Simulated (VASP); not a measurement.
# From VASP inputs to the unnamed code: GaSb (distorted rocksalt)

INCAR

```
NBANDS = 16
NSW = 0
NELM = 120
LELF = .TRUE.
LCHARG = .TRUE.
IBRION = -1
ISMEAR = -1
SIGMA = 0.02
EDIFF = 1E-7
LREAL = .FALSE.
PREC = Accurate
LWAVE = .FALSE.
ISIF = 2
GGA = CA
ENCUT = 520
LASPH = .TRUE.
```

KPOINTS

```
KPOINTS created by Atomic Simulation Environment
0
Gamma
6 6 6
0 0 0
```

POSCAR

```
Ga Sb
 1.0000000000000000
    -0.0163000000000000    2.8527999999999998    2.8089000000000000
     2.8567999999999998    0.0049000000000000    2.7877000000000001
     2.9258000000000002    2.9005999999999998   -0.0641000000000000
 Ga  Sb
   1   1
Cartesian
  2.7676545599999995  2.8681627799999996  5.4544138499999999
  2.7616856099999998  2.8749115599999997  2.5714046799999997
```

VASP ran with the recommended LDA PAW datasets (18 valence electrons in the cell).

Problem. Write an unnamed-code input for this cell and level of theory.

Solution. 

```yaml
crystal:
  lattice:
    - [-0.0163, 2.8528, 2.8089]
    - [2.8568, 0.0049, 2.7877]
    - [2.9258, 2.9006, -0.0641]
  atoms:
    - { symbol: Ga, position: [0.9894, 0.96, 0.0141] }
    - { symbol: Sb, position: [0.4859, 0.4446, 0.5125] }
kpoints:
  mp_grid: { grid: [6, 6, 6] }
hamiltonian:
  xc: lda
scf:
  occupations: { method: fermi_dirac, width: 0.02 }
  n_extra_bands: 4
output:
  forces: true
  stress: true
  eigenvalues: true
```

Other inputs would serve too.

```csv
,VASP,unnamed code
gap between bands v and c on the k mesh,-3.39 eV (bands overlap: a metal),-3.38 eV (bands overlap: a metal)
least direct gap on the k mesh,0.19 eV,0.19 eV
pressure,-2.4 GPa,-2.6 GPa
largest force,0.12 eV/Å,0.12 eV/Å
```

Datasets and cutoffs are each program's own. VASP's cell holds 18 valence electrons and the unnamed code's 28. LDA means the Perdew–Zunger form with relativistic exchange in VASP and the Perdew–Wang form in the unnamed code. The unnamed code's stress includes a Pulay correction; VASP's doesn't.

The LDA single point behind this (2 atoms in its input) took 46 s on one MPI rank of Intel Xeon Platinum 8488C. Launch command: `mpirun -np 1 vasp_std`. The host was shared, so the time is rough.
